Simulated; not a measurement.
## Formation energy of SrAlGeH

```
CELL_PARAMETERS angstrom
4.19114 0.00000 0.00000
-2.09557 3.62963 0.00000
0.00000 0.00000 4.75163
ATOMIC_POSITIONS crystal
Sr 0.33333 0.66667 0.00665
Al 0.00000 0.00000 0.46389
Ge 0.66667 0.33333 0.56236
H 0.00000 0.00000 0.09630
```

The cell comes from a relaxation on PAW files under the same functional, begun from a database entry that needn't be the ground state.

Level of theory: DFT with LDA, scalar-relativistic, in the program; a Γ-centred 7×7×5 k mesh, Fermi–Dirac smearing of 0.02 eV, no spin polarisation. LAPW: all electrons, basis error target 0.5 meV/atom; PAW: frozen-core files, cutoff 420 eV.

The elements are taken as Al fcc, Ge diamond, H H2 gas, Sr fcc, each relaxed on PAW files under the same functional and computed by the same method as the compound; zero-point and thermal terms are left out.

The PAW files were made under PBE.

**Question.** What is the formation energy by LAPW, and how far do the other methods lie from it?

**Answer.** -0.618 eV/atom; PAW +1.0 meV/atom. The compound is bound against these elements; other compounds of the system weren't compared.

**Question.** Give the LAPW value for one formula unit in kJ/mol.

**Answer.** -0.618 eV/atom × 4 atoms × 96.485 kJ/(mol·eV) = -238.5 kJ/mol, at zero temperature and without zero-point motion.

Time and hardware: of two timed runs behind this (inputs of 4 atoms), the shorter needed 7.9 s of wall time and the longer 89 s, on one thread of Arm Neoverse V1. Launch command: `dft run input.yaml --threads 1 --pin off --max-ram 3072MiB --backend cpu --events-out ev --progress --plain --runs-dir out`. The hosts were shared, and the program was a development build.
